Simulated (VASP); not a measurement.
**From VASP inputs to the unnamed code: ZrS$_{2}$ (distorted fluorite)**

INCAR

```
EDIFF = 1E-7
GGA = PE
NSW = 0
ISMEAR = -1
LREAL = .FALSE.
LCHARG = .FALSE.
IBRION = -1
PREC = Accurate
ENCUT = 520
SIGMA = 0.02
LASPH = .TRUE.
ISIF = 2
NELM = 120
NBANDS = 19
LWAVE = .FALSE.
```

KPOINTS

```
KPOINTS created by Atomic Simulation Environment
0
Gamma
6 6 6
0 0 0
```

POSCAR

```
Zr S
 1.0000000000000000
    -0.0711000000000000    3.1983999999999999    3.1273000000000000
     3.2589000000000001   -0.0429000000000000    3.0991000000000000
     3.1979000000000002    3.1092000000000000    0.0181000000000000
 Zr  S
   1   2
Cartesian
  6.1662645600000001  3.2121749400000001  3.1649153400000003
  1.1825443099999999  1.6610988099999999  1.6772409099999999
  4.7885127199999999  4.7625014300000004  4.9625775799999996
```

VASP ran with the recommended PBE PAW datasets (24 valence electrons in the cell).

Task: Translate these files to an unnamed-code input.

Result: 

```yaml
crystal:
  lattice:
    - [-0.0711, 3.1984, 3.1273]
    - [3.2589, -0.0429, 3.0991]
    - [3.1979, 3.1092, 0.0181]
  atoms:
    - { symbol: Zr, position: [0.0735, 0.9414, 0.9705] }
    - { symbol: S, position: [0.3451, 0.1919, 0.1819] }
    - { symbol: S, position: [0.8045, 0.7853, 0.715] }
kpoints:
  mp_grid: { grid: [6, 6, 6] }
hamiltonian:
  xc: pbe
scf:
  occupations: { method: fermi_dirac, width: 0.02 }
  n_extra_bands: 4
output:
  forces: true
  stress: true
  eigenvalues: true
```

Other inputs would serve too.

```csv
,VASP,unnamed code
gap between bands v and c on the k mesh,0.01 eV,0.01 eV
least direct gap on the k mesh,0.32 eV,0.32 eV
pressure,-1.9 GPa,-1.8 GPa
largest force,1.66 eV/Å,1.66 eV/Å
```

The two codes use different PAW datasets and cutoffs. VASP's cell holds 24 valence electrons and the unnamed code's 24. The unnamed code's stress includes a Pulay correction; VASP's doesn't.

The PBE single point behind this (3 atoms in its input) took 62 s of wall time on one MPI rank of Intel Xeon 6975P-C. Command: `mpirun -np 1 vasp_std`. The host was shared with other jobs.
